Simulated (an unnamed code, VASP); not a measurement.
**InAs in VASP and in the unnamed code**

```
CELL_PARAMETERS angstrom
0.00000 2.73389 2.73389
2.73389 0.00000 2.73389
2.73389 2.73389 0.00000
ATOMIC_POSITIONS crystal
In 0.00000 0.00000 0.00000
As 0.50000 0.50000 0.50000
```

Alike in both runs: task relaxation of cell and atoms; functional PBE; k mesh 13 × 13 × 13; occupations fermi-dirac, width 0.1 eV; no spin polarisation.

|  | VASP | unnamed code |
| --- | --- | --- |
| version | VASP 6.6.1 | unnamed code |
| potentials or method | VASP PAW PBE potentials, release 64 (In_d, As) | PAW with the unnamed code's default frozen-core files, scalar-relativistic |
| plane-wave cutoff (eV) | 600 | 420 |
| valence electrons in the cell | 18 | 28 |

The unnamed code gave:

- relaxed volume (Å³/atom): 23.79
- relaxed cell length with the largest relative difference (Å): 4.067
- energy change over the relaxation (meV/atom): -121

What did VASP give for the same quantities?

Relaxed volume (Å³/atom): 23.81; relaxed cell length with the largest relative difference (Å): 4.068; energy change over the relaxation (meV/atom): -123.

The two sets of potentials don't hold the same shells in valence.

Caveats: the volume moved by over 15 % (VASP).

Time and hardware:

- unnamed code: 6.3 s of wall time on 1 thread of an AMD EPYC 9R45 (Zen 5), started by `dft run input.yaml --threads 1 --pin off --max-ram 2048MiB --backend cpu --events-out ev --progress --plain --runs-dir out`.

Each time is that of a single run on a host shared with other jobs, which can slow it. The unnamed code's time covers its whole relaxation, of 5 steps. The unnamed code was a development build.
